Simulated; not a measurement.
# RaS (Fm-3m, relaxed from a CuPt start): a single-point run

The task is a single-point run on RaS (Fm-3m, relaxed from a CuPt start). The structure is shown as the input types it.

Computed with an electronic-structure code (DFT PBE, scalar-relativistic, plane waves, PAW, unless a step's input says otherwise).

3 further runs of the same task are left out: 3 that didn't finish.

### 1 The structure to begin with

It takes space group Fm-3m (No. 225, cubic). Conventional cell: a = 6.626 Å, b = 6.626 Å, c = 6.626 Å, α = 90.00°, β = 90.00°, γ = 90.00°. Around Ra (site symmetry m-3m) lie 6 S at 3.31 Å. S (site symmetry m-3m) is surrounded by 6 Ra at 3.31 Å.

As a file:

```xyz
2
Lattice="2.3412 1.3517 3.8301 -2.3412 1.3517 3.8301 0.0000 -2.7034 3.8301" Properties=species:S:1:pos:R:3 pbc="T T T"
Ra    0.0000    0.0000    5.7452
S     0.0000    0.0000    0.0000
```

### 2 Input and run

Input file input.yaml:

```yaml
crystal:
  lattice:
    - [2.341206172805, 1.351696014194, 3.830132208599]
    - [-2.341206172805, 1.351696014194, 3.830132208599]
    - [0.0, -2.703392028097, 3.830132208702]
  atoms:
    - { symbol: Ra, position: [0.5, 0.5, 0.5] }
    - { symbol: S, position: [0.0, 0.0, 0.0] }
basis:
  ecutwfc: 30
  ecutrho_ratio: 5
kpoints:
  mp_grid: { grid: [6, 6, 6] }
hamiltonian:
  xc: pbe
scf:
  occupations: { method: gaussian, width: 0.05 }
  max_iter: 100
output:
  forces: true
  stress: true
```

Run with:

```
dft run input.yaml --threads 2 --pin off --max-ram 3072MiB --backend cpu --events-out ev --progress --plain --runs-dir out
```

Standard output, cut to the lines that bear on the results:

```text
Warning: basis.ecutwfc = 30 eV is below the records' recommended 540 eV, and the density's cutoff is lower with it unless basis.ecutrho_ratio is high enough to keep the records' density cutoff: compare with a run at a higher cutoff
Warning: basis.ecutrho_ratio = 5 (ecutrho = 150 eV) is below the records' recommended 2700 eV
Warning: RAYON_NUM_THREADS=2 ignored (pool sized by the plan → 2); use --threads N
[...]
Pseudopotentials: kind: paw
Pseudopotential: Ra, paw, valence charge 20, recommended cutoff 540 eV (normal), Ra.paw
Pseudopotential: S, paw, valence charge 6, recommended cutoff 420 eV (normal), S.paw
Functional definition: PBE
[...]
Crystal: 2 atoms, lattice volume = 72.725 Å³
Basis set: ecut = 30 eV, 27 PW (Γ), exchange–correlation on 20×20×20 points (8 copies of the dense FFT grid, shifted against one another)
Bands: 17, of which v1, the nominal top of the filled ones, is band 13 counted from 1 (12 counted from 0)
Symmetry: 12 space group operations
Space group: R-3m (ITA 166), of the structure as read, at distance tolerance 4.2e-5 Å
k-points: 32 of 216
[...]
SCF iter   1: F=—  HF=-15472.037089 eV  |F-HF|=—  |Δ(HF+E_count)|=         —  Δρ=9.53e-1  dr2=9.45e2  ethr=3.10e-3  ⟨swp⟩=1.0  Hψ=861  notcnv=0
[...]
SCF iter  10: F=-14681.649592 eV  HF=-14681.649592 eV  |F-HF|=1.43e-9  |Δ(HF+E_count)|=   3.09e-8  Δρ=2.70e-6  dr2=8.56e-9  ethr=3.85e-10  ⟨swp⟩=3.0  Hψ=1363  notcnv=0
[...]
SCF converged after 10 iterations
Free energy (F): -14681.649592 eV
[...]
E sigma→0 (E₀):  -14681.648359 eV
Entropy (-TS):   -0.002467 eV (-1.233 meV/atom)
Fermi energy:    19.920903 eV
[...]
--- Forces (eV/Å), atoms counted from 1 ---
  atom   1  Ra    -0.00000000     0.00000000     0.00000000
  atom   2  S      0.00000000     0.00000000     0.00000000
[...]
--- Stress (GPa, compression-positive) ---
    -1109.518417       0.000000       0.000000
        0.000000   -1109.518417       0.000000
       -0.000000       0.000000   -1102.271833
  P = ⅓ Tr σ = -1107.1029 GPa (-11071.029 kbar)
```

Wall time 0.63 s (2 threads of AMD EPYC 7R43 (Zen 3), shared host); peak memory 0.29 GiB.

### 3 Can this be trusted?

The run converged and reported no error, with warnings (cutoff below recommended). It gives a pressure of -1107 GPa, which is large.

Look at the input: basis.ecutwfc is 30. With so few plane waves the basis is incomplete by a wide margin. The potentials' recommended cutoff is 540 eV.

Run again and compare: set basis.ecutwfc to 600.

### 4 A check with that setting changed

Besides the cure, the input differs in scf.max_iter, kpoints.band_path, scf.n_extra_bands, output requests.

Input file input.yaml:

```yaml
crystal:
  lattice:
    - [2.3412061728, 1.3516960142, 3.8301322086]
    - [-2.3412061728, 1.3516960142, 3.8301322086]
    - [0.0, -2.7033920281, 3.8301322087]
  atoms:
    - { symbol: Ra, position: [0.5, 0.5, 0.5] }
    - { symbol: S, position: [0.0, 0.0, 0.0] }
basis:
  ecutwfc: 600
  ecutrho_ratio: 5
kpoints:
  mp_grid: { grid: [6, 6, 6] }
  band_path:
    path:
      - [[0.0, 0.0, 0.0], [0.5, 0.5, 0.5], [0.75030252, 0.24969748, 0.5]]
      - [[0.5, -0.24969748, 0.24969748], [0.5, 0.0, 0.0], [0.0, 0.0, 0.0], [0.37484874, -0.37484874, 0.0]]
      - [[0.62515126, 0.0, 0.37484874], [0.5, 0.0, 0.5], [0.0, 0.0, 0.0]]
    npoints: 14
hamiltonian:
  xc: pbe
scf:
  occupations: { method: gaussian, width: 0.05 }
  n_extra_bands: 11
output:
  forces: true
  stress: true
  eigenvalues: true
  populations: true
  dos: { projected: true, de: 0.02, nscf_kmesh: { grid: [9, 9, 9] } }
  bader: true
  write_density: true
  write_potential: true
  elf: true
  volumetric_format: npy
```

Run with:

```
dft run input.yaml --threads 2 --pin off --max-ram 3072MiB --backend cpu --events-out ev --progress --plain --runs-dir out
```

The main lines of its log:

```text
[...]
Basis set: ecut = 600 eV, 2421 PW (Γ), exchange–correlation on 90×90×90 points (8 copies of the dense FFT grid, shifted against one another)
[...]
k-points: 32 of 216
[...]
SCF iter   1: F=—  HF=-16264.363455 eV  |F-HF|=—  |Δ(HF+E_count)|=         —  Δρ=2.34e-2  dr2=6.77e-1  ethr=3.10e-3  ⟨swp⟩=7.5  Hψ=4820  notcnv=0  defer=9
preconditioner: auto → none  [insulator: Δε(μ)=2.075 eV  Ē_g=13.664 eV  σ=0.050 eV  W_gap=1.00  n_scr=14 (ndim 8)  ℏωp=16.3 eV  f_vac=0.000  D(μ)=0.00/eV (n_scr^D=0)  ε∞_Penn≈2.4]
SCF iter   2: F=—  HF=-16264.167178 eV  |F-HF|=—  |Δ(HF+E_count)|=   1.96e-1  Δρ=9.33e-3  dr2=8.10e-2  ethr=2.60e-3  ⟨swp⟩=3.8  Hψ=1542  notcnv=0  defer=162
[...]
SCF iter   5: F=—  HF=-16264.178545 eV  |F-HF|=—  |Δ(HF+E_count)|=   3.46e-5  Δρ=3.82e-5  dr2=5.53e-7  ethr=3.63e-7  ⟨swp⟩=2.5  Hψ=1104  notcnv=0  defer=162
SCF iter   6: F=-16264.178547 eV  HF=-16264.178547 eV  |F-HF|=6.97e-8  |Δ(HF+E_count)|=   1.95e-6  Δρ=6.52e-6  dr2=1.71e-8  ethr=3.85e-10  ⟨swp⟩=17.9  Hψ=7064  notcnv=0
[...]
SCF converged after 6 iterations
Free energy (F): -16264.178547 eV
[...]
E sigma→0 (E₀):  -16264.178547 eV
Fermi energy:    8.075449 eV
[...]
  P = ⅓ Tr σ = 0.0003 GPa (0.003 kbar)
[...]
```

It took 25 s on 2 threads of AMD EPYC 7R43 (Zen 3), shared host; peak memory 0.62 GiB.

The maps below are laid out on this run's own conventional cell (a, b, c = 6.626, 6.626, 6.626 Å).

Density in a lattice plane of the grid's cell (edges 6.63 and 6.63 Å, at 0.000 of the third edge), which holds Ra and S.

Ten even steps from ' ' (-0.03 e/Å³) to '@' (41.59 e/Å³):
```
                      ::::::                    
                                                
                                                
                                                
                                                
                                                
                                                
                                                
::::                                          ::
@@::..                                      ..::
::::                                          ::
                                                
                                                
                                                
                                                
                                                
                                                
                                                
                      ::::::                    
                    ..::@@::..                  
```
Columns run along the first of these edges and rows up along the second, over one cell in 24 and 20 even steps from the bottom left corner. Atoms in the plane (fractional): Ra at (1.00, 0.50), Ra at (0.50, 0.00), S at (0.00, 0.00), S at (0.50, 0.50).

ELF in the same plane.

Ten even steps from ' ' (0.00) to '@' (0.86):
```
--++@@@@@@++..--##%%++..  ..++%%##--..++@@@@@@++
@@@@@@@@%%==..::**%%%%**++**##%%**::..==%%@@@@@@
@@@@@@%%##--    --**%%%%%%%%%%**--    --##%%@@@@
****++==--..      ::--======--::      ..--==++**
........          ..............          ......
====--::      ..--==++******++==--..      ::--==
%%%%%%**--    --##%%@@@@@@@@@@%%##--    --**%%%%
++**%%%%**::..==%%@@@@@@@@@@@@@@%%==..::**%%##**
  ..++%%##--..++@@@@@@++--++@@@@@@++..--##%%++..
    --####--..++@@@@%%..  ..%%@@@@++..--####--  
  ..++%%##--..++@@@@@@++--++@@@@@@++..--##%%++..
++**##%%**::..==%%@@@@@@@@@@@@@@%%==..::**%%%%**
%%%%%%**--    --##%%@@@@@@@@@@%%##--    --**%%%%
====--::      ..--==++******++==--..      ::--==
........          ..............          ......
****++==--..      ::--======--::      ..--==++**
@@@@@@%%##--    --**%%%%%%%%%%**--    --##%%@@@@
@@@@@@@@%%==..::**%%##**++**%%%%**::..==%%@@@@@@
--++@@@@@@++..--##%%++..  ..++%%##--..++@@@@@@++
  ..%%@@@@++..--####--      --####--..++@@@@%%..
```
Columns run along the first of these edges and rows up along the second, over one cell in 24 and 20 even steps from the bottom left corner. Atoms in the plane (fractional): Ra at (1.00, 0.50), Ra at (0.50, 0.00), S at (0.00, 0.00), S at (0.50, 0.50).

Both are smooth fields of the valence electrons: close to the nuclei they are not physical.

Maxima of ELF outside the ion cores: 0.87 in the shell around S, 0.8 Å from S.

```csv
run,ending,energy change,pressure (GPa),gap (eV),force (eV/Å),cycles,time
first try,converged,+791.26 eV/atom,-1107.1,0.00,0.00,10,0.63 s
second try,converged,0,0.0,2.44,0.00,6,25 s
```

### 5 Summary of results

```
                           quantity                     value
                          first try  converged, 10 SCF cycles
                 fault in the input        cutoff far too low
                         second try   converged, 6 SCF cycles
energy (zero set by the potentials)            -16264.1785 eV
                           pressure                  0.00 GPa
                    gap on the mesh                   2.44 eV
                      largest force                0.000 eV/Å
```

In words: Both runs converge, but the first lies +791.26 eV/atom from the second; on mending, the pressure goes from -1107.1 to 0.0 GPa, a gap of 2.44 eV opens on the mesh. The second, on usual settings, is the one to trust of the two, though its own convergence isn't tested here. The gap of the reference lacks spin-orbit coupling, though the cell holds Ra.

The gaps are Kohn-Sham values of a semilocal functional, not quasiparticle or optical gaps. Such gaps usually fall short of the measured ones.
